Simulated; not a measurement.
**Two states of NaYbS2**

```yaml
crystal:
  lattice:
    - [3.91377, -0.01059, -0.01419]
    - [-1.96605, 3.41544, 0.05266]
    - [-1.98414, 1.23171, 6.78853]
  atoms:
    - { symbol: S, position: [0.25723, 0.74144, 0.77844] }
    - { symbol: S, position: [0.70142, 0.26468, 0.19148] }
    - { symbol: Yb, position: [0.06652, 0.00285, 0.02036] }
    - { symbol: Na, position: [0.50330, 0.51293, 0.47971] }
```

Level: r2SCAN, with U_eff = 7.09 eV on Yb f (all-electron-ortho-atomic projectors); 500 eV; 5×5×3 (shifted by 0, 0.5, 0 steps) mesh; fermi-dirac occupations (width 0.0221 eV); the program, fixed geometry.

State A: no moments (no spin polarisation). State B: Yb3 up (collinear spin).

Problem. Compare the two self-consistent states.

Solution. State B is lower by 307.6 meV an atom at zero smearing; in free energy at this smearing B lies -307.0 meV an atom from A.

```csv
state,free energy (meV/atom),largest moment in a small sphere (μB),net moment (μB/cell),gap on mesh (eV),pressure (GPa),largest force (eV/Å)
A,307.0,0.00,0.00,metal,5.8,4.62
B,0.0,0.99,1.00,1.79,3.8,5.06
```

Origin: a strained cell with displaced atoms, so it need not be a known compound. Caveats: an odd or shifted mesh can miss the band edges, so this level's true gap may be smaller; atoms or cell far from equilibrium; odd electron count without spin polarisation, so a magnetic state may lie lower; the k mesh is coarse if the cell is a metal.

Of two timed runs behind this (inputs of 4 atoms), the shorter needed 90 s of wall time and the longer 9.2 min, on one thread (processor not recorded). The program was a development build.
